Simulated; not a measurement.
Molecular dynamics on a 2×2×1 supercell (12 atoms) of HfTe2 (CdI2 type), relaxed with r2SCAN+rVV10. Forces come from r2SCAN in a PAW code: constant energy and volume (NVE), velocities drawn at 800 K, steps of 1 fs. Computed, non-magnetic; the trajectory is short and the cell small, so nothing here is a converged average.

```yaml
crystal:
  lattice:
    - [7.9486130864, 1.0e-10, 0.0]
    - [-3.9743065432, 6.8837008576, 0.0]
    - [0.0, 0.0, 6.7600781363]
  atoms:
    - { symbol: Hf, position: [0.0, 0.0, 0.0] }
    - { symbol: Te, position: [0.1666666667, 0.3333333333, 0.258095509] }
    - { symbol: Te, position: [0.3333333333, 0.1666666667, 0.741904491] }
    - { symbol: Hf, position: [0.0, 0.5, 0.0] }
    - { symbol: Te, position: [0.1666666667, 0.8333333333, 0.258095509] }
    - { symbol: Te, position: [0.3333333333, 0.6666666667, 0.741904491] }
    - { symbol: Hf, position: [0.5, 0.0, 0.0] }
    - { symbol: Te, position: [0.6666666667, 0.3333333333, 0.258095509] }
    - { symbol: Te, position: [0.8333333333, 0.1666666667, 0.741904491] }
    - { symbol: Hf, position: [0.5, 0.5, 0.0] }
    - { symbol: Te, position: [0.6666666667, 0.8333333333, 0.258095509] }
    - { symbol: Te, position: [0.8333333333, 0.6666666667, 0.741904491] }
kpoints:
  mp_grid: { grid: [3, 3, 3] }
hamiltonian:
  xc: r2scan
scf:
  occupations: { method: fermi_dirac, width: 0.069 }
md:
  ensemble: nve
  temperature: 800
  timestep: 1.0
  n_steps: 40
  initial_velocities: maxwell_boltzmann
  seed: 9601
```

Command: `dft run input.yaml --threads 4 --pin off --max-ram 3686MiB --backend cpu --events-out ev --progress --plain --runs-dir out`. It ended after 7.7 min on 4 threads of Arm Neoverse N1, with other jobs on the host; peak host memory 2.8 GiB.

```csv
step,t (fs),T (K),free energy F from step 0 (meV/atom),kinetic energy (meV/atom),largest force (eV/Å)
0,0,800,0.0,94.8,0.01
1,1,800,0.0,94.8,0.04
2,2,799,0.1,94.6,0.07
3,3,797,0.3,94.5,0.11
4,4,795,0.6,94.2,0.16
5,5,792,0.9,93.9,0.20
6,6,789,1.3,93.5,0.24
7,7,785,1.8,93.0,0.28
```

The temperature goes from 800 K to 785 K in 7 fs. The conserved energy stays within 0.00 meV an atom. By the last step the atoms have moved 0.03 Å in the root mean square, the drift of the whole cell taken out, 0.05 Å at most. The job's limit cut the run after 7 of 40 steps.

Positions (Å) and forces (eV/Å) at step 7:
```
Hf   0.003  -0.002   0.012     0.064   0.021   0.001
Te  -0.028   2.291   1.735     0.162   0.077   0.089
Te   2.008   1.148   5.011    -0.092   0.026   0.044
Hf  -1.985   3.429  -0.006     0.048   0.058  -0.111
Te  -1.964   5.724   1.759    -0.052   0.072  -0.117
Te  -0.006   4.591   4.999    -0.004  -0.068   0.080
Hf   3.960   0.001  -0.009    -0.021   0.004   0.123
Te   4.001   2.305   1.737    -0.232  -0.077   0.008
Te   5.960   1.117   5.017     0.070   0.186  -0.028
Hf   1.977   3.451  -0.002     0.033  -0.039   0.087
Te   2.004   5.747   1.742    -0.075  -0.108   0.038
Te   3.950   4.618   5.046     0.099  -0.152  -0.215
```
